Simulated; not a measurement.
MoP in the zincblende structure

Level of theory: DFT, PBEsol, scalar-relativistic, no spin polarisation; plane waves to 420 eV with PAW datasets, Γ-centred 12×12×12 mesh, 0.05 eV Gaussian smearing. The datasets are the program's generated set soft_2.

```
Mo P
1.0
     0.00000    2.67472    2.67472
     2.67472    0.00000    2.67472
     2.67472    2.67472    0.00000
Mo P
1 1
Cartesian
  0.0000 0.0000 0.0000
  1.3374 1.3374 1.3374
```

This is a trial structure; measured cells of the compound in the Crystallography Open Database are in space group P-6m2.

Cell and atoms are those of this level's equilibrium.

Path: Γ–X–U | K–Γ–L–W–X, with Γ = (0.000, 0.000, 0.000), X = (-0.500, -0.500, 0.000), U = (-0.375, -0.375, 0.250), K = (-0.375, 0.000, 0.375), L = (0.000, 0.000, 0.500), W = (-0.500, -0.250, 0.250) in reciprocal vectors of the calculation's cell.

Bands as a text map, energy in eV from the Fermi level (dashes), each leg drawn with the same width:
```
  5.57 |   *                 *   *** *****              
  5.14 |  **              *                             
  4.71 |  *                 *       *                   
  4.29 |   *             *   *   *   *                  
  3.86 |**  *              ** *** *   *****             
  3.43 |    *           *                *********      
  3.00 |              **  *        *       *      *     
  2.57 |     *       ***** *                *      *    
  2.14 |          ***               *        *      *   
  1.71 |      * ***                           ********* 
  1.29 |      ***        **          *               ***
  0.86 |      ***     ***                  *************
  0.43 |    **   *****                *****          *  
  0.00 |---*--------****--**---------********------**---
 -0.43 |***             **  *********     *  ******     
 -0.86 |  *              ****              *            
 -1.29 |   **  ****     *                   **   *******
 -1.71 |     **    *****                      ***       
 -2.14 |      ******                         ***********
 -2.57 |     *      *****                   *      **   
 -3.00 |    *           **                 *     **     
 -3.43 |   *              **        *******  ****       
 -3.86 |***              ***********      ***           
 -4.29 |  *             ******   ****************       
 -4.71 |   **        ***                         **     
 -5.14 |     ********                              *****
 -5.57 |                                                
 -6.00 |                                                
        Γ      X      UK       Γ       L       W       X
```

By these bands, is it a metal or an insulator, and if it has a gap, where are the band edges on this path?

A metal: bands cross the Fermi level.

The calculation's cell holds 19 valence electrons, an odd number. Without magnetic order each band takes two, so one stays part-filled and the crystal must be a metal. (Only strong correlation, outside this picture, could make a Mott insulator of it.)

Run time: 9.7 s on 4 threads of Arm Neoverse N1, on a shared host, peak memory 0.44 GiB.

Spin polarisation wasn't tried.
